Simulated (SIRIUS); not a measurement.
TePt:

```
Pt Te
1.0
     3.55919    0.00000    0.00000
     0.00000    3.55919    0.00000
     0.00000    0.00000    3.55919
Pt Te
1 1
Direct
  0.00000 0.00000 0.00000
  0.50000 0.50000 0.50000
```

Measurements of this composition are mostly on another form, of space group No. 166.

Base run:

```yaml
Program: SIRIUS 7.10.0
Functional: PBEsol
Potentials_or_basis: PseudoDojo 0.4.1 PBE standard (scalar relativistic)
Cutoff: 1152 eV
Density_cutoff: 4606 eV
k_mesh: 7 × 7 × 7
Occupations: fermi-dirac, width 0.05 eV
Spin: no spin polarisation
```

Its results: band gap on the k mesh none (metal or under the smearing width); pressure -14.4 GPa.

Question: After a change of settings the same cell gave: band gap on the k mesh none (metal or under the smearing width); pressure -13.6 GPa. Which change was it?
A. functional from PBEsol to PBE; libxc names from ["XC_GGA_X_PBE_SOL", "XC_GGA_C_PBE_SOL"] to ["XC_GGA_X_PBE", "XC_GGA_C_PBE"]
B. functional from PBEsol to N12; libxc names from ["XC_GGA_X_PBE_SOL", "XC_GGA_C_PBE_SOL"] to ["XC_GGA_X_N12", "XC_GGA_C_N12"]
C. functional from PBEsol to LDA; libxc names from ["XC_GGA_X_PBE_SOL", "XC_GGA_C_PBE_SOL"] to ["XC_LDA_X", "XC_LDA_C_PW"]
D. functional from PBEsol to KT2; libxc names from ["XC_GGA_X_PBE_SOL", "XC_GGA_C_PBE_SOL"] to ["XC_GGA_XC_KT2"]

Answer: B.

Caveats: the potentials were made for another functional, which shifts forces and pressure.

Not every run made on this cell is shown here.

Cost: 11 timed runs behind this (inputs of 2 atoms) took 52 to 58 s of wall time each (median 55 s), on one thread of Arm Neoverse V2. Among them: LDA single point, 54 s; PBE single point, 54 s; KT2 single point, 55 s; PBEsol single point, 56 s; N12 single point, 58 s. This isn't a like-for-like benchmark. The hosts were shared with other jobs.
